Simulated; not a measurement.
## Al$_{3}$Ga$_{2}$Sb$_{5}$ (I-4m2) at 2 levels of theory

One geometry, relaxed with PBE; plane waves with PAW potentials, scalar-relativistic. No spin polarisation. Gaps are the least over mesh and band path; pressure is positive in compression.

```yaml
crystal:
  lattice:
    - [-2.19956, 2.19956, 15.54836]
    - [2.19956, -2.19956, 15.54836]
    - [2.19956, 2.19956, -15.54836]
  atoms:
    - { symbol: Al, position: [0.89979, 0.89979, 0.00000] }
    - { symbol: Al, position: [0.50000, 0.50000, 0.00000] }
    - { symbol: Al, position: [0.10021, 0.10021, 0.00000] }
    - { symbol: Ga, position: [0.70019, 0.70019, 0.00000] }
    - { symbol: Ga, position: [0.29981, 0.29981, 0.00000] }
    - { symbol: Sb, position: [0.34982, 0.84982, 0.50000] }
    - { symbol: Sb, position: [0.94990, 0.44990, 0.50000] }
    - { symbol: Sb, position: [0.55010, 0.05010, 0.50000] }
    - { symbol: Sb, position: [0.15018, 0.65018, 0.50000] }
    - { symbol: Sb, position: [0.75000, 0.25000, 0.50000] }
```

```
level  cutoff (eV)    k mesh  gap (eV)  pressure (GPa)
  PBE          420  12×12×12      0.56             0.0
```

What comes out on the same cell with r2SCAN?

| level | cutoff (eV) | k mesh | gap (eV) | pressure (GPa) |
| --- | --- | --- | --- | --- |
| r2SCAN | 500 | 12×12×12 | 0.99 | -1.5 |

Spin-orbit coupling matters for the bands of heavy elements and is left out.

The structure comes from a generated guess; another structure or a mixture of phases may lie lower.

Wall times with 10 atoms in the input, where recorded: PBE cell relaxation, 8.4 min; PBE single point, 13 min; r2SCAN single point, 21 min. They ran on 4 threads of Intel Xeon at 2.5 GHz (Skylake/Cascade Lake). Launch command: `dft run input.yaml --threads 4 --pin off --max-ram 8192MiB --backend cpu --events-out ev --progress --plain --runs-dir out`. The times give a sense of scale, and aren't a controlled comparison. The hosts were shared with other jobs. The program was a development build.
